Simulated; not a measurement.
All numbers below come from DFT PBE, scalar-relativistic, plane waves, PAW. Settings: cutoff 420 eV, Γ-centred meshes spaced at most about 0.3 Å⁻¹, and about 0.25 Å⁻¹ or finer for metals (2π included), Gaussian smearing. No spin polarisation.

Temperature and zero-point effects are left out.

Task: Order these relaxed structures of MgTe5 by energy, lowest first, with the energy over the lowest of them.
A.

```xyz
6
Lattice="0.0000 4.5030 4.5030 4.5030 0.0000 4.5030 4.5030 4.5030 0.0000" Properties=species:S:1:pos:R:3 pbc="T T T"
Mg    4.5030    4.5030    4.5030
Te    7.8807    5.6284    5.6284
Te    5.6284    7.8807    5.6284
Te    5.6284    5.6284    7.8807
Te    7.8807    7.8807    7.8807
Te    2.2515    2.2515    2.2515
```

B.

```xyz
6
Lattice="6.0169 0.0000 0.0000 0.0000 6.0169 0.0000 0.0000 0.0000 6.0146" Properties=species:S:1:pos:R:3 pbc="T T T"
Mg    0.0000    0.0000    3.0073
Te    0.0000    0.0000    0.0000
Te    0.0000    3.0085    3.0073
Te    3.0085    0.0000    3.0073
Te    0.0000    3.0085    0.0000
Te    3.0085    0.0000    0.0000
```

Result: B (0 meV/atom), A (530 meV/atom). Forms: B P4/mmm; A F-43m. Counting Te atoms around Mg (those within 1.25 times the shortest such distance or 1.15 times the sum of covalent radii, 1.27 where that leaves under three; the shortest distance is added where it exceeds 1.18 times the sum of covalent radii): B has Mg 6; A has Mg 16 from 3.7 Å. B holds Te–Te bonds in all directions (shortest 3.01 Å); in A the shortest Te–Te distance is 3.18 Å, near bonding range too. Both come from invented guesses.

These runs have no spin–orbit coupling, which can matter for Te. Cells relaxed within their symmetry can be saddle points. Some structure types and database cells were kept out of the candidates from the start, so a known form may be missing.
